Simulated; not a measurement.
**HfBr4 and its competing phases**

Theory: DFT PBE, scalar-relativistic, plane waves, PAW. All cells share a 420 eV cutoff and Γ-centred k meshes spaced about 0.3 Å⁻¹ or finer (0.25 for metals, 2π included). No spin polarisation.

The zero of energy is the elements' standard structures at the same level; no fitted shifts are applied. The references include crystalline Br.

All energies are static (0 K, no zero-point motion). Weakly bound directions are ill-defined at this level, which has no dispersion term (P2/c, Pa-3), and this can change margins and order among such cells. These runs have no spin–orbit coupling, which can matter for Hf. The reference form of Br is held partly by dispersion forces, which this level lacks.

The competitors are the elements and 2 reference phases of this chemical system (from databases or known types: HfBr3, HfBr4), relaxed at the same level; other known phases may be missing.

The candidate was reached from: a cell proposed by chemical analogy.

Space group P2/c (No. 13). a = 7.468 Å, b = 8.763 Å, c = 6.661 Å, α = 90.00°, β = 107.25°, γ = 90.00°
```tsv
atom	site	symmetry	x	y	z
Hf	2e	2	0.0000	0.1445	0.2500
Br	4g	1	0.7695	0.3280	0.0347
Br	4g	1	0.7947	0.0979	0.5084
```

Task: Is it stable, and against what?

Result: Stable against them. Its formation energy is -1.416 eV/atom. The lowest competing phase at this composition is this:

```csv
phase,space group,source,share of atoms,ΔE_f (eV/atom)
HfBr4,Pa-3 (No. 205),Materials Project,1.0000,-1.379
```

The candidate lies 37 meV/atom below this phase. The candidate matches no cell in the subsets of the Crystallography Open Database and the Materials Project at hand. So it is stable against the phases compared, though an unlisted phase or errors of the functional could undo that. Phonons aren't part of this comparison.
